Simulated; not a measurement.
All numbers below come from DFT PBE, scalar-relativistic, plane waves, PAW. Cutoff 420 eV, Γ-centred 6×6×10 mesh (5-atom cell), Gaussian smearing of 0.02 eV, no spin polarisation.

Energies over the elements count from the elements' standard structures at the same level, with no fitted energy shifts.

Q: Suggest a trial structure for a hexagonal semiconductor made of La and S, with a gap near 0.5 eV, a formation energy near −2.08 eV/atom and a density near 3.32 g/cm³, in a cell of 5 atoms.

A: La₂S₃, space group P6/mmm (No. 191). Around La lie 6 S at 2.89 Å; S has 4 La at 2.89 Å.

```
La S
1.0
     7.49845    0.00000    0.00000
    -3.74923    6.49385    0.00000
     0.00000    0.00000    3.83576
La S
2 3
Cartesian
  0.0000 4.3292 1.9179
  3.7492 2.1646 1.9179
  3.7492 0.0000 0.0000
  -1.8746 3.2469 0.0000
  1.8746 3.2469 0.0000
```

* Volume per atom: 37.36 Å³
* Density: 3.32 g/cm³
* Formation energy: −2.083 eV/atom
* Gap on the 6×6×10 mesh of the 5-atom cell: 0.54 eV

It was reached by relaxing an invented guess, and it needn't be the stable form of this composition. Other answers may fit too; this one was computed.

Kohn–Sham gaps at this level usually fall short of measured ones. The reference form of S is held partly by dispersion forces, which this level lacks. Symmetry constrained the relaxation, so the result can be a saddle point. Another cell of La2S3 relaxed alike, in P-3m1, lies 77 meV/atom lower, so this cell isn't the stable form at this level.

Wall-clock times with 5 atoms in the input, where recorded: PBE single point, 3.1 s; PBE cell relaxation (3 runs), 22 to 46 s each. They ran on one thread of Arm Neoverse V2. Launch command: `dft run input.yaml --threads 1 --pin off --max-ram 2560MiB --backend cpu --events-out ev --progress --plain --runs-dir out`. This isn't a like-for-like benchmark. The hosts were shared, so the times are rough. The program was a development build.
